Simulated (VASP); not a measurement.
Write the native input for VASP 6.6.1 that does the following.

- Task: single point
- Functional: PBE
- Potentials or basis: VASP PAW PBE potentials, release 64 (Rh_pv)
- Cutoff: 520 eV
- k mesh: 16 × 16 × 15
- Occupations: fermi-dirac, width 0.1 eV
- Spin: no spin polarisation
- Dipole correction: no
- Further INCAR settings: ALGO = Fast; EDIFF = 1e-07; NBANDS = 14

The structure of Rh lies in POSCAR:

```
Rh
1.0
   -1.5815130000      1.5815130000      1.3021390000
    1.5815130000     -1.5815130000      1.3021390000
    1.5815130000      1.5815130000     -1.3021390000
Rh
1
Direct
    0.0000000000      0.0000000000      0.0000000000
```

The cell was built by a generator and needn't be a form met in nature.

One way to write it, as run:

INCAR

```
PREC = Accurate
ENCUT = 520
EDIFF = 1E-7
ISMEAR = -1
SIGMA = 0.1
LREAL = False
LASPH = True
NELM = 80
ALGO = Fast
ISIF = 2
LWAVE = False
LCHARG = False
GGA = PE
NBANDS = 14
```

KPOINTS

```
regular mesh
0
Gamma
  16 16 15
```

Potentials or basis: VASP PAW PBE potentials, release 64 (Rh_pv).

Launch:

```console
$ cat potpaw_PBE.64/Rh_pv/POTCAR > POTCAR
$ mpirun -np 1 vasp_std > vasp.out
```

It gave:

```yaml
Pressure: 31.6 GPa
Band_gap_on_the_k_mesh: none (metal or under the smearing width)
```

Caveat: the pressure on the cell as given is tens of GPa.

Wall time 4 min on 1 thread of Intel(R) Xeon(R) Platinum 8375C CPU @ 2.90GHz (Ice Lake) (shared host), peak memory 0.27 GiB.
